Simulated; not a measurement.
**CsGeBr₃, before and after**

The guess for CsGeBr₃ is a distorted database cell: CsGeBr3 type (Pm-3m) distorted into a subgroup (R3m, No. 160) (largest shift (Å) 0.38).

start.cif

```cif
data_structure
_symmetry_space_group_name_H-M 'R3m:H'
_symmetry_Int_Tables_number 160
_cell_length_a 8.0760
_cell_length_b 8.0760
_cell_length_c 8.9700
_cell_angle_alpha 90.000
_cell_angle_beta 90.000
_cell_angle_gamma 120.000
_cell_volume 506.66
loop_
_atom_site_label
_atom_site_type_symbol
_atom_site_symmetry_multiplicity
_atom_site_Wyckoff_symbol
_atom_site_fract_x
_atom_site_fract_y
_atom_site_fract_z
_atom_site_occupancy
Cs1 Cs 3 a 0.00000 0.00000 0.03965 1
Ge1 Ge 3 a 0.00000 0.00000 0.53621 1
Br1 Br 9 b 0.82342 0.17658 0.64138 1
```

All numbers below come from DFT PBE, scalar-relativistic, plane waves, PAW. Cutoff 420 eV, Gaussian smearing, Γ-centred meshes. Cell and atoms relax first on a coarse mesh and then on a converged one. In between, the cell is made exact in the group found at 0.06 Å. The steps can't lower the symmetry of their start. No spin polarisation.

end.cif

```cif
data_structure
_symmetry_space_group_name_H-M 'R3m:H'
_symmetry_Int_Tables_number 160
_cell_length_a 8.0300
_cell_length_b 8.0300
_cell_length_c 10.2856
_cell_angle_alpha 90.000
_cell_angle_beta 90.000
_cell_angle_gamma 120.000
_cell_volume 574.37
loop_
_atom_site_label
_atom_site_type_symbol
_atom_site_symmetry_multiplicity
_atom_site_Wyckoff_symbol
_atom_site_fract_x
_atom_site_fract_y
_atom_site_fract_z
_atom_site_occupancy
Cs1 Cs 3 a 0.33333 0.66667 0.67152 1
Ge1 Ge 3 a 0.33333 0.66667 0.19467 1
Br1 Br 9 b 0.17438 0.82562 0.32238 1
```

The symmetry stays R3m (No. 160). The volume per atom grows by 13.4 %, from 33.8 to 38.3 Å³. The shortest distance goes from 2.64 Å (Ge–Br) to 2.57 Å (Ge–Br). The ratio c/a of the conventional cell changes by a factor of 1.15. The energy falls by about 0.11 eV/atom (the start's value is from the coarse mesh).

```json
{
  "Volume per atom": "38.29 Å³",
  "Density": "3.86 g/cm³",
  "Formation energy": "−1.140 eV/atom",
  "Gap on the 6×6×6 mesh of the 5-atom cell": "1.43 eV"
}
```

The zero of energy is the elements' standard structures at the same level; no fitted shifts are applied. The references include crystalline Br. It lies below the elements, which doesn't yet make it stable against other compounds or structures.

The last run used Gaussian smearing of 0.02 eV. Kohn–Sham gaps at this level usually fall short of measured ones. The reference form of Br is held partly by dispersion forces, which this level lacks. A structure relaxed within its symmetry needn't be a true minimum. In all, the 4 runs took 5.1 min on 1 thread of Arm Neoverse N1, on a shared host.
